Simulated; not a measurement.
An input (plane waves, PAW) for CsCl-type GdTe that has something wrong with it:

```yaml
crystal:
  lattice:
    - [3.8266671679, 0.0, 0.0]
    - [0.0, 3.8266671679, 0.0]
    - [0.0, 0.0, 3.8266671679]
  atoms:
    - { symbol: Gd, position: [0.0, 0.0, 0.0], spin: 7.0 }
    - { symbol: Te, position: [0.5, 0.5, 0.5] }
basis:
  ecutwfc: 420
  ecutrho_ratio: 4
kpoints:
  mp_grid: { grid: [8, 8, 8] }
hamiltonian:
  xc: pbe
  hubbard: { sites: [{ species: Gd, l: f, u_eff: 6.0 }] }
scf:
  max_iter: 80
output:
  forces: true
  stress: true
magnetization:
  spin_polarized: true
```

Launched as:
```sh
dft run input.yaml --threads 2 --pin off --max-ram 2662MiB --backend cpu --events-out ev --progress --plain --runs-dir out
```

Q: What is wrong with it?

A: No occupation method. Against the sound input: scf.occupations: {"method": "gaussian", "width": 0.05} → null (the cap on iterations is only a precaution).

What the program printed:

```
Error: YAML parse error: `scf.occupations.method` is required: fixed only where the cell keeps a band gap throughout the run, explicit beside scf.occupations.values (under evaluate: without them), else a smearing such as fermi_dirac (scf.occupations.width is optional; its entry in the input reference gives the default)
```

The input was refused before any iteration. It ran for 0.02 s on 2 threads of Intel(R) Xeon(R) 6975P-C (Granite Rapids), on a shared host, peak memory 0.031 GiB. The run before the change (PBE+U (U_eff = 6 eV on Gd 4f), 420 eV, 8×8×8 mesh) gave:

| run | P (GPa) | gap on the mesh (eV) | cell moment (μB) | largest force component (eV/Å) |
| --- | --- | --- | --- | --- |
| sound | 0.0 | metal | 7.84 | 0.000 |

The two runs also differ in their start: the sound one had the moments 8.22, 0.00 μB typed, and went on from the state of an earlier run.

This is a trial structure: such lanthanide and actinide compounds mostly take the rock-salt structure.

Of that run: The run wasn't fully tested for a lower electronic state.
